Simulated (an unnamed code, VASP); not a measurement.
# One calculation of Ni, two programs

```
Ni
1.0
     3.98249    0.00000    0.00000
    -1.99125    3.44894    0.00000
     0.00000    0.00000    2.39516
Ni
3
Direct
  0.00000 0.00000 0.00000
  0.33333 0.66667 0.50000
  0.66667 0.33333 0.50000
```

Alike in both runs: task single point; functional PBEsol; k mesh 10 × 10 × 15; occupations fermi-dirac, width 0.1 eV; no spin polarisation.

|  | VASP | unnamed code |
| --- | --- | --- |
| version | VASP 6.6.1 | unnamed code |
| potentials or method | VASP PAW PBE potentials, release 64 (Ni) | plane waves (420 eV) with PAW, scalar-relativistic |
| plane-wave cutoff (eV) | 520 | 420 |
| valence electrons in the cell | 30 | 54 |

The unnamed code gave:

```
pressure (GPa)                                  : -7.9
largest component of the traceless stress (GPa) : 0.09
```

Q: What did VASP give for the same quantities?

A: Pressure (GPa): -7.8; largest component of the traceless stress (GPa): 0.03.

The two sets of potentials don't hold the same shells in valence. The unnamed code warned: «pseudo_functional_mismatch».

Caveats: the PAW data sets were made with another functional, which shifts forces and pressure a little (VASP); the run has no spin polarisation. Spin polarisation is off, so any magnetic state and its effect on volume and gap are missing.

How long it took:

- unnamed code: 4.6 s of wall time on 2 threads of an Intel Xeon Platinum 8375C (Ice Lake).

Each time is that of a single run on a host shared with other jobs, which can slow it. A time includes anything else that the run computed. The unnamed code was a development build.
